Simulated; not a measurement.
# CsH with and without relativity

```
CELL_PARAMETERS angstrom
0.00000 3.21650 3.21650
3.21650 0.00000 3.21650
3.21650 3.21650 0.00000
ATOMIC_POSITIONS crystal
Cs 0.00000 0.00000 0.00000
H 0.50000 0.50000 0.50000
```

The cell comes from a relaxation on PAW files under the same functional, begun from a database entry that needn't be the ground state.

All-electron LAPW under PBE, with a Γ-centred 8×8×8 k mesh, Fermi–Dirac smearing of 0.02 eV, no spin polarisation. The basis error target is 0.5 meV/atom. The same cell is solved at each level of relativity (Schrödinger's equation, the scalar-relativistic one, Dirac's), and each level may then relax the cell.

The elements are taken as Cs bcc, H H2 gas, each relaxed on PAW files under the same functional and computed by the same method as the compound; zero-point and thermal terms are left out. Formation energies keep the scalar-relativistic cells of compound and elements, so at the other levels neither side is at rest.

```
                   level  P at the cell (GPa)  gap (eV)  ΔE(formation) at the fixed cells (eV/atom)  relaxed V (Å³/atom)
     scalar-relativistic                 0.01      2.36                                      -0.161                33.28
        non-relativistic                    ?      2.38                                      -0.200                33.79
with spin–orbit coupling                 0.00      2.36                                      -0.162                    –
```

Question: Give the missing entry: row "non-relativistic", column "P at the cell (GPa)".

Answer: 0.14.

Question: Does scalar relativity shrink or swell this crystal?

Answer: It shrinks it by 1.5 % in volume against the non-relativistic cell.

Run times: 6 timed runs behind this (inputs of 2 atoms) needed 4.4 to 34 s of wall time each (median 6.5 s), on one thread of Arm Neoverse V2. Launch command: `dft run input.yaml --threads 1 --pin off --max-ram 2048MiB --backend cpu --events-out ev --progress --plain --runs-dir out`. The hosts were shared with other jobs. The program was a development build.
